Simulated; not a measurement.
All numbers below come from an electronic-structure code, DFT PBE, scalar-relativistic, plane waves, PAW. The screen uses 420 eV, coarse Γ-centred meshes (up to 0.6 Å⁻¹ on the start cell), Gaussian smearing of 0.2 eV, tolerances of 0.08 eV/Å and 0.8 GPa and 16 steps at most, with the symmetry of each start kept. No spin polarisation. Energies are free energies per atom, good to about 0.1 eV/atom between metallic cells, end volumes are rough, and groups of ends are read at 0.1 Å.

Two trial cells of LaB₆, not yet relaxed:

Cell 1.

```xyz
14
Lattice="5.8800 0.0000 0.0000 0.0000 5.8800 0.0000 0.0000 0.0000 4.1600" Properties=species:S:1:pos:R:3 pbc="T T T"
La    0.0000    2.9400    2.0800
La    2.9400    0.0000    2.0800
B     1.0584    0.7056    0.0000
B     2.2344    1.8816    0.0000
B     2.9400    2.9400    1.2480
B     2.9400    2.9400    2.9120
B     1.8816    3.6456    0.0000
B     0.7056    4.8216    0.0000
B     5.1744    1.0584    0.0000
B     3.9984    2.2344    0.0000
B     4.8216    5.1744    0.0000
B     3.6456    3.9984    0.0000
B     0.0000    0.0000    2.9120
B     0.0000    0.0000    1.2480
```

Cell 2.

```xyz
7
Lattice="3.3065 1.9090 2.0408 -3.3065 1.9090 2.0408 0.0000 -3.8180 2.0408" Properties=species:S:1:pos:R:3 pbc="T T T"
La    0.0000    0.0000    0.0000
B     0.9447   -1.0909    4.0817
B    -0.9447    1.0909    2.0408
B     1.4171    0.2727    2.0408
B     0.4724    1.3636    4.0817
B    -0.4724   -1.3636    2.0408
B    -1.4171   -0.2727    4.0817
```

Task: Which is lower as given, and which after relaxing?

Result: As given, cell 1 is lower by 2.66 eV/atom. Relaxed, both fall into the same structure. Cell 1 goes from P4/mbm at 10.3 Å³/atom to Pm-3m at 10.3 Å³/atom and gains 0.06 eV/atom. Cell 2 goes from R-3 at 11.0 Å³/atom to Pm-3m at 10.3 Å³/atom and gains 2.73 eV/atom. The closest pair in cell 2 goes from La–B and B–B at 2.50 Å to B–B at 1.66 Å. At the end, in cell 1: around La lie 24 B at 3.05 Å; B is surrounded by 1 B at 1.66 Å, 4 B at 1.76 Å, 1 B at 2.50 Å and 4 La at 3.05 Å.

Cost: of two of the runs behind this (PBE cell relaxation; inputs of 7 to 14 atoms), the shorter took 15 s of wall time and the longer 20 s, on one thread of Intel Xeon 6975P-C (Granite Rapids). Launch command: `dft run input.yaml --threads 1 --pin off --max-ram 2560MiB --backend cpu --events-out ev --progress --plain --runs-dir out`. The hosts were shared with other jobs. The program was a development build.
